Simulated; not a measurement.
Input

```yaml
crystal:
  lattice:
    - [4.2810487661, 0.0, 0.0]
    - [-2.140524383, 3.7074969863, 0.0]
    - [0.0, 0.0, 2.2876103798]
  atoms:
    - { symbol: V, position: [0.0, 0.0, 0.0] }
    - { symbol: V, position: [0.3333333333, 0.6666666667, 0.5] }
    - { symbol: V, position: [0.6666666667, 0.3333333333, 0.5] }
hamiltonian:
  xc: pbesol
  pseudopotentials:
    kind: paw
    paw:
      V: "pseudopotentials/V.paw"
basis:
  ecutwfc: 420
  fft_grid_basis: typed
kpoints:
  mp_grid: { grid: [9, 9, 15], shift: [0, 0, 0] }
magnetization:
  spin_polarized: false
scf:
  occupations: { method: fermi_dirac, width: 0.1 }
  lower_state_search: "off"
output:
  stress: true
```

and its output:

```
Warning: the record states the generating functional pbe (its physics header spells it `PBE`), which answers neither for hamiltonian.xc's functional nor for the pbesol family's — results may be inconsistent (PPs are generated against a specific XC)
Engine: dft, x86_64-unknown-linux-gnu
Pseudopotentials: kind: paw
Pseudopotential: V, paw, valence charge 13, recommended cutoff 420 eV (normal) 
Functional definition: PBEsol
  exchange = pbesol_x
  correlation = pbesol_c
Crystal: 3 atoms, lattice volume = 36.309 Å³
Basis set: ecut = 420 eV, 685 PW (Γ)
Bands: 24, of which v1, the nominal top of the filled ones, is band 20 counted from 1 (19 counted from 0)
Symmetry: 24 space group operations
Space group: P6/mmm (ITA 191), of the structure as read, at distance tolerance 3.3e-5 Å
k-points: 96 of 1215
Non-local potential: V, projectors of the file, l = 0: 3, l = 1: 2, l = 2: 3, l = 3: 1
PAW form: soft (Blöchl's): semilocal exchange-correlation on the pseudo side does not see the compensation charge
PAW frozen core: V, regenerated for the run's functional, and the local potential with it (the file was generated under x = pbe(κ = 0.804, μ = 0.2195149727645171), c = pbe(β = 0.06672455060314922))
PAW one-centre angular grid: V, 590 points (default); XC on 64 Gauss nodes
Initial density: superposition of atomic densities (neutral atoms: chi_scale 0, normalization atom), corrected by the library's trained network
Initial wavefunctions: pseudopotential atomic-orbital guess
Functional: x = pbesol(κ = 0.804, μ = 0.12345679012345678), c = pbesol(β = 0.046)
SCF iter   1: F=—  HF=-8655.358432 eV  |F-HF|=—  |Δ(HF+E_count)|=         —  Δρ=9.96e-3  dr2=2.02e-2  ethr=1.77e-3  ⟨swp⟩=3.4  Hψ=7458  notcnv=0
SCF iter   2: F=—  HF=-8655.353917 eV  |F-HF|=—  |Δ(HF+E_count)|=   4.51e-3  Δρ=4.88e-3  dr2=4.93e-3  ethr=5.18e-5  ⟨swp⟩=2.3  Hψ=3985  notcnv=0
SCF iter   3: F=—  HF=-8655.353132 eV  |F-HF|=—  |Δ(HF+E_count)|=   7.85e-4  Δρ=6.85e-4  dr2=8.26e-5  ethr=1.26e-5  ⟨swp⟩=2.1  Hψ=3042  notcnv=0
SCF iter   4: F=—  HF=-8655.353138 eV  |F-HF|=—  |Δ(HF+E_count)|=   5.82e-6  Δρ=1.48e-4  dr2=5.23e-6  ethr=2.12e-7  ⟨swp⟩=2.0  Hψ=4108  notcnv=0
SCF iter   5: F=—  HF=-8655.353138 eV  |F-HF|=—  |Δ(HF+E_count)|=   2.38e-7  Δρ=2.20e-5  dr2=7.69e-8  ethr=1.34e-8  ⟨swp⟩=3.0  Hψ=4411  notcnv=0
SCF iter   6: F=-8655.353138 eV  HF=-8655.353138 eV  |F-HF|=1.36e-8  |Δ(HF+E_count)|=   9.45e-8  Δρ=8.12e-6  dr2=1.60e-8  ethr=1.97e-10  ⟨swp⟩=3.4  Hψ=6593  notcnv=0
SCF 1 converged in 6 iterations: F = -8655.353138 eV  dr2 = 1.60e-8
SCF converged after 6 iterations
Free energy (F): -8655.353138 eV
Harris-Foulkes:  -8655.353138 eV  (|F-HF|=1.36e-8)
Internal energy: -8655.252474 eV  (E = F + TS)
E sigma→0 (E₀):  -8655.302806 eV
Entropy (-TS):   -0.100664 eV (-33.555 meV/atom)
Fermi energy:    18.755756 eV
--- Per-component energies (eV) ---
  E_band       = -350.047893
  E_kinetic    = 1019.882199
  E_local      = -2489.917130  (includes V_loc(G=0)·N_el)
  E_nonlocal   = -128.522825
  E_hartree    = 1172.490675
  E_xc         = -391.692023
  E_vxc        = -498.968490  (∫ρ·V_xc dr)
  E_paw        = -3262.539539  (= ΣΔE_a)
  E_vpaw       = -597.501352  (= ΣTr[D̂ρ^β])
  E_aug_tail   = 0.000837  (compensation charges beyond the density's cutoff)
  E_ewald      = -4575.403706
  E_core_change = 0.449037  (= ΣΔE_core)
  E_smearing   = -0.100664  (= −TS)
  E_closure    = -0.000000  (closes the sum)
  Σ components = -8655.353138   (vs F -8655.353138, Δ=0.00e0)
--- Stress (GPa, compression-positive) ---
       18.078925      -0.000000       0.000000
        0.000000      18.078925       0.000000
        0.000000       0.000000      18.608822
  P = ⅓ Tr σ = 18.2556 GPa (182.556 kbar)
```

The PBEsol equation of state behind this (3 atoms in its input) took 1 s (wall time) on 2 threads (processor not recorded). The program was a development build.
